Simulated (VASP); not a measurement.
Crystal: InGaN2.

```
Ga In N
1.0
     3.13200    0.00000    0.00000
    -1.56600    2.71239    0.00000
     0.00000    0.00000    5.11455
Ga In N
1 1 2
Direct
  0.33333 0.66667 0.00000
  0.66667 0.33333 0.50000
  0.33333 0.66667 0.37500
  0.66667 0.33333 0.87500
```

The cell was built by a generator and needn't be a form met in nature.

```yaml
Program: VASP 6.6.1
Task: relaxation of cell and atoms
Functional: PBE
Potentials_or_basis: VASP PAW PBE potentials, release 64 (Ga_d, In_d, N)
Cutoff: 600 eV
k_mesh: 12 × 12 × 4
Occupations: fermi-dirac, width 0.02 eV
Spin: no spin polarisation
```

At the start: pressure 65.3 GPa; volume 10.86 Å³/atom.

Problem. Where does the relaxation end?

Solution. Over 17 steps the energy falls by 591.4 meV/atom and the volume is 13.91 Å³/atom (+28.0 %); space group P3m1 (No. 156, to 0.05 Å).

The path:
| step | energy change (eV) | largest force (eV/Å) | pressure (GPa) | volume (Å³) |
| --- | --- | --- | --- | --- |
| 1 | 0.0000 | 4.2785 | 65.32 | 43.45 |
| 2 | -0.1328 | 1.2123 | -22.35 | 77.67 |
| 3 | -2.3506 | 0.1986 | -3.03 | 56.95 |
| 4 | -2.3611 | 0.2309 | -1.20 | 56.18 |
| 5 | -2.3627 | 0.2481 | -0.15 | 55.76 |
| 6 | -2.3621 | 0.2588 | 0.51 | 55.49 |
| 7 | -2.3646 | 0.0659 | 0.52 | 55.44 |
| 8 | -2.3646 | 0.0633 | 0.50 | 55.44 |
| 9 | -2.3655 | 0.0368 | -0.30 | 55.74 |
| 10 | -2.3655 | 0.0314 | -0.19 | 55.70 |
| 11 | -2.3657 | 0.0194 | -0.03 | 55.63 |
| 12 | -2.3657 | 0.0227 | 0.05 | 55.62 |
| 13 | -2.3657 | 0.0238 | -0.01 | 55.62 |
| 14 | -2.3657 | 0.0076 | 0.07 | 55.61 |
| 15 | -2.3657 | 0.0078 | 0.05 | 55.61 |
| 16 | -2.3657 | 0.0048 | -0.04 | 55.63 |
| 17 | -2.3657 | 0.0013 | 0.00 | 55.63 |

Final structure:
```
CELL_PARAMETERS angstrom
3.39847 0.00000 0.00000
-1.69923 2.94316 0.00000
0.00000 0.00000 5.56146
ATOMIC_POSITIONS crystal
Ga 0.33333 0.66667 0.00250
In 0.66667 0.33333 0.50000
N 0.33333 0.66667 0.35239
N 0.66667 0.33333 0.89511
```

Caveat: the volume moved by over 15 % at a fixed basis, so the end points are rough.

Timing: the PBE cell relaxation behind this (4 atoms in its input) took 7.4 min of wall time on one MPI rank of AMD EPYC 9R45 (Zen 5). Launch command: `mpirun -np 1 vasp_std > vasp.out`. The host was shared with other jobs, which can slow a run.
